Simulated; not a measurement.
## Calculated with an electronic-structure code: ScPt₃, single run

The input file (plane waves):

```yaml
crystal:
  lattice:
    - [4.038679, 0.0, 0.0]
    - [0.0, 4.038679, 0.0]
    - [0.0, 0.0, 4.038679]
  atoms:
    - { symbol: Pt, position: [0.0, 0.5, 0.5] }
    - { symbol: Pt, position: [0.5, 0.0, 0.5] }
    - { symbol: Pt, position: [0.5, 0.5, 0.0] }
    - { symbol: Sc, position: [0.0, 0.0, 0.0] }
  symmetry: { tolerance: 0.0003 }
kpoints:
  mp_grid: { grid: [5, 5, 5], shift: [0, 0, 0] }
magnetization:
  spin_polarized: false
scf:
  occupations: { method: fixed }
  max_iter: 80
hamiltonian:
  pseudopotentials: { kind: paw }
  xc: r2scan
basis:
  ecutwfc: 500
output:
  forces: true
  stress: true
  eigenvalues: true
```

The command:

```bash
dft run input.yaml --threads 1 --pin off --max-ram 2560MiB --backend cpu --events-out ev --progress --plain --runs-dir out
```

Origin of the cell: a known structure type with other elements, at an estimated volume, so it need not be a known compound.

Output:

```
Error: inconsistent input (scf.occupations.method, magnetization): a σ = 0 step fill (method: fixed, or a smearing width below the step floor) cannot realise an odd electron count (65) without a locked total moment — the per-k integer fill puts the same N_el/2 bands in each spin channel; set magnetization.spin_polarized: true with magnetization.spin_locking.lock_magnetization: h […]
```

Problem. Why did it fail?

Solution. It holds fixed occupations whatever the gap: `scf.occupations` typed as { method: fixed }. The input was rejected before any iteration.

A run of the calculation behind this (4 atoms in its input) lasted 0.22 s of wall time on one thread of Arm Neoverse V1, with a peak memory of 0.082 GiB. The host was shared with other jobs. The program was a development build.
